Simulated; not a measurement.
**ScS (rocksalt structure)**

**The experiment.** The Crystallography Open Database holds a cell as deposited of cubic ScS (space group Fm-3m), temperature not stated (1970): a = 5.166 Å, 17.23 Å³/atom.

The computed numbers are results of PBEsol, scalar-relativistic (no spin polarisation) in a plane-wave PAW code at 420 eV, Γ-centred 10×10×10 mesh, 0.05 eV Gaussian smearing; PAW files: the program's generated set soft_2.

```
CELL_PARAMETERS angstrom
0.00000 2.57306 2.57306
2.57306 0.00000 2.57306
2.57306 2.57306 0.00000
ATOMIC_POSITIONS crystal
Sc 0.50000 0.50000 0.50000
S 0.00000 0.00000 0.00000
```

The start was a prototype's sites filled with these elements; the Crystallography Open Database holds the compound in this structure.

The cell above was scaled in volume, its shape and atoms being fixed by the lattice's symmetry. Energies are counted from the cell above.

The cell is relaxed to zero pressure at this level.

```tsv
V (Å³/atom)	ΔE (meV/atom)	P from the stress (GPa)
16.354	10.05	4.91
16.695	2.42	2.33
17.035	0.00	0.00
17.376	2.28	-2.09
17.717	8.78	-3.98
```

Do the energies and the pressures agree? Compare −ΔE/ΔV between neighbouring points (1 meV/Å³ = 0.1602 GPa) with the mean of their pressures.

```tsv
interval (Å³/atom)	−ΔE/ΔV (GPa)	mean P (GPa)
16.35 to 16.69	3.6	3.6
16.69 to 17.04	1.1	1.2
17.04 to 17.38	-1.1	-1.0
17.38 to 17.72	-3.1	-3.0
```
They differ by 0.03 GPa at most.

What do the two routes give for V0, B0 and B0′?

A third-order Birch–Murnaghan fit of the energies: V0 = 17.03 Å³/atom, B0 = 110 GPa, B0′ = 4.3. A polynomial of P in ln V, with B = −dP/d ln V at P = 0: V0 = 17.04 Å³/atom, B0 = 110 GPa, B0′ = 4.3.

B0·V0 = 110.3 GPa × 17.03 Å³ = 11.72 eV/atom sets the scale: near the minimum ΔE ≈ ½ B0 V0 x², with x = V/V0 − 1, and a pressure of 1.1 GPa squeezes the volume by about 1 %. At the ends of the curve: x = −4.0 % predicts 9.4 meV/atom and the run gives 10.1; x = +4.0 % predicts 9.4 meV/atom and the run gives 8.8. The lopsidedness is anharmonic: atoms resist being pushed together more than being pulled apart.

**Against experiment.** PBEsol gives 5.146 Å and 17.04 Å³/atom, −1.1 % in volume (−0.4 % in length) from the database's cell. PBEsol was built to cure PBE's overestimate of volumes, and the static lattice lacks thermal expansion.

The cell is a metal with an odd number of electrons, and spin polarisation wasn't tried.

The energy and stress routes give the same equilibrium volume and a bulk modulus of 110 GPa, so the compression response of rocksalt ScS is well determined within this functional. Its moderate stiffness fits a bonding picture in which electron transfer fills the sulfur 3p shell and Sc 3d–S 3p covalency adds to the ionic attraction. Formally divalent scandium keeps one d electron, which enters a band of mainly Sc 3d character and accounts for the metallicity. On compression, short-range repulsion between the closed shells rises faster than the attraction, hence the stiffening expressed by B0′ = 4.3.

The cell lies close to the measured one, and the small remaining contraction is in the direction expected if thermal expansion contributes. Sample composition could matter as well: scandium monosulfide tolerates metal vacancies, which generally shrink the lattice, so a difference this small is not a clean measure of the functional's error. Uniform scaling probes only the volume response and leaves resistance to shear and stability against other structures untested.

Timing: 5 of the runs behind this (PBEsol single point; inputs of 2 atoms) took 0.9 to 2.7 s of wall time each (median 0.95 s), on 4 threads (processor not recorded). Launch command: `dft run input.yaml --threads 4 --pin off --max-ram 4096MiB --backend cpu --events-out ev --progress --plain --runs-dir out`. The program was a development build.
